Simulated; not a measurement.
Suppose HfB5 takes space group F-43m (No. 216), with Hf on 4c; B on 4d and 16e.

Level of theory: DFT PBE, scalar-relativistic, plane waves, PAW. Cutoff 420 eV, Γ-centred mesh, Gaussian smearing, no spin polarisation.

Energies over the elements count from the elements' standard structures at the same level, with no fitted energy shifts.

Question: Give the relaxed lattice parameters and positions.

Answer:

Space group F-43m (No. 216). a = 7.717 Å, b = 7.717 Å, c = 7.717 Å, α = 90.00°, β = 90.00°, γ = 90.00°
```csv
atom,site,symmetry,x,y,z
Hf,4c,-43m,0.2500,0.2500,0.2500
B,4d,-43m,0.2500,0.2500,0.7500
B,16e,.3m,0.5791,0.0791,0.9209
```

Hf is surrounded by 4 B at 2.28 Å; B on a site of symmetry -43m is surrounded by 12 B at 3.15 Å (long contacts); around B on a site of symmetry 3m lie 3 B at 1.73 Å, 1 Hf at 2.28 Å and 3 B at 3.15 Å. Another local minimum with the same sites may exist.

Question: And its energy and gap?

Answer: The energy over the elements is +1.91 eV/atom. The gap on the 8×8×8 mesh of the 6-atom cell is 0 eV (a metal). The separate elements lie lower, so it is unstable against them.

The last run used Gaussian smearing of 0.10 eV. Spin–orbit coupling, which can matter for Hf, is left out. The cell is a metal run without spin; a magnetic state may lie lower. Symmetry constrained the relaxation, so the result can be a saddle point. Another cell of HfB5 relaxed alike, in P-6m2, lies 2.03 eV/atom lower, so this cell isn't the stable form at this level.

Wall-clock times with 6 atoms in the input, where recorded: PBE single point, 2.6 s; PBE cell relaxation (3 runs), 23 to 46 s each. They ran on one thread of Intel Xeon Platinum 8488C (Sapphire Rapids). Launch command: `dft run input.yaml --threads 1 --pin off --max-ram 2560MiB --backend cpu --events-out ev --progress --plain --runs-dir out`. This isn't a like-for-like benchmark. The hosts were shared, and the program was a development build.
